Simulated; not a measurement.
**Is this Tl2Te structure a true minimum?**

The structure comes from a generated guess, relaxed at this level; another structure or a mixture of phases may lie lower.

All numbers below come from DFT PBE, scalar-relativistic, plane waves, PAW. Plane waves to 420 eV, a k mesh through Γ of 8×8×6 on the computed 3-atom cell and Gaussian smearing (0.01 eV); no spin polarisation.

The cell below (3 atoms, space group P-3m1 (No. 164)) is relaxed within its symmetry.

```
CELL_PARAMETERS angstrom
4.19777 -2.42701 0.18606
4.19777 2.42701 0.18606
-0.25175 0.00000 5.67596
ATOMIC_POSITIONS crystal
Tl 0.83332 0.83332 0.79584
Tl 0.16668 0.16668 0.20416
Te 0.50000 0.50000 0.50000
```

For the test a repeat of it with 6 atoms (edges 4.85, 5.68, 8.41 Å) was strained at random (σ = 1.5 % a component), the atoms were moved at random (σ = 0.15 Å), and all was relaxed again on a coarse 4×4×4 mesh (in the run’s order of axes) with 0.20 eV smearing, with no symmetry imposed.

These runs have no spin–orbit coupling, which can matter for Te and Tl.

Question: Does it come back?

Answer: It returns, within 1 meV/atom of the unmoved cell on that mesh and with the same symmetry when read at 0.1 Å (P-1 at 0.01 Å, so small strains and shifts remain). So it is stable against the distortions that fit this cell and that this random move excites. Modes that don't fit the cell aren't tested.

Wall times, where recorded: PBE single point (6 atoms), 24 s; PBE cell relaxation (2 runs, 3 to 6 atoms), 39 s to 3.2 min each. They ran on one thread of Arm Neoverse V1. Launch command: `dft run input.yaml --threads 1 --pin off --max-ram 2560MiB --backend cpu --events-out ev --progress --plain --runs-dir out`. Each time covers all that its run computed. The hosts were shared, so the times are rough. The program was a development build.
